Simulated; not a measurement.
## O-17 NMR of the central transition in KPH2O4

Cell: a measured structure from the Crystallography Open Database (COD), its atoms then relaxed with PBE in this cell.

Space group Fdd2 (No. 43); a = 10.4400, b = 10.5300, c = 6.9000 Å.

| site | Wyckoff | site symmetry | x | y | z |
| --- | --- | --- | --- | --- | --- |
| K | 8a | ..2 | 0.5000 | 0.5000 | 0.5120 |
| H | 16b | 1 | 0.4642 | 0.8131 | 0.6311 |
| P | 8a | ..2 | 0.0000 | 0.0000 | 0.9959 |
| O9 | 16b | 1 | 0.5355 | 0.3843 | 0.1343 |
| O13 | 16b | 1 | 0.6186 | 0.0351 | 0.3777 |

One atom of each set is listed; the run and its k-mesh use a cell of 16 atoms with edges of 6.29, 6.26, 7.41 Å.

Method: Kohn–Sham DFT, r2SCAN, plane waves and PAW, scalar-relativistic, 500 eV cutoff, Γ-centred 5×5×5 k-points, Fermi–Dirac smearing 0.02 eV.

O-17 has I = 5/2 and Q = -25.58 mb (Pyykkö 2018); at 14.1 T its Larmor frequency is ν₀ = 81.4 MHz. Only the quadrupole interaction is simulated: positions count from each site's isotropic chemical shift, and shift anisotropy, dipolar and J coupling are left out.

Simulated pattern of one O site (static powder, Gaussian broadening 0.8 kHz):

```csv
offset (kHz),height
-10.07,1
-9.38,19
-8.70,46
-8.02,53
-7.34,57
-6.66,62
-5.97,70
-5.29,87
-4.61,100
-3.93,82
-3.24,71
-2.56,65
-1.88,63
-1.20,61
-0.52,61
0.17,55
0.85,51
1.53,57
2.21,71
2.90,95
3.58,75
4.26,49
4.94,19
5.63,1
```

(1) Which |C_Q| and η does the pattern imply?

Answers

(1) The pattern spans 14.1 kHz before broadening and its centre of gravity is at -2.17 kHz, which fixes P_Q; the places of the horns and steps fix η. That gives P_Q = 5.43 MHz, |C_Q| = 5.34 MHz and η = 0.33, the values that the calculation gives site O13 (1 P at 1.53 Å; also 1 H at 1.44 Å, 2 K at 2.76–2.83 Å). The other sites have |C_Q| = 6.53 MHz. The sign of C_Q can't be read from the pattern.

At O13 V_zz points along its bond to P (within 8°).

The largest force is 0.6 eV/Å, so the atoms aren't at the calculated equilibrium and relaxing them would move these values.

Timing: the run behind this (16 atoms in its input) needed 69 s of wall time on one thread of Arm Neoverse V2. The command was `dft run input.yaml --threads 1 --pin off --max-ram 3072MiB --backend cpu --events-out ev --progress --plain --runs-dir out`. The host was shared, so the time is rough. The program was a development build.
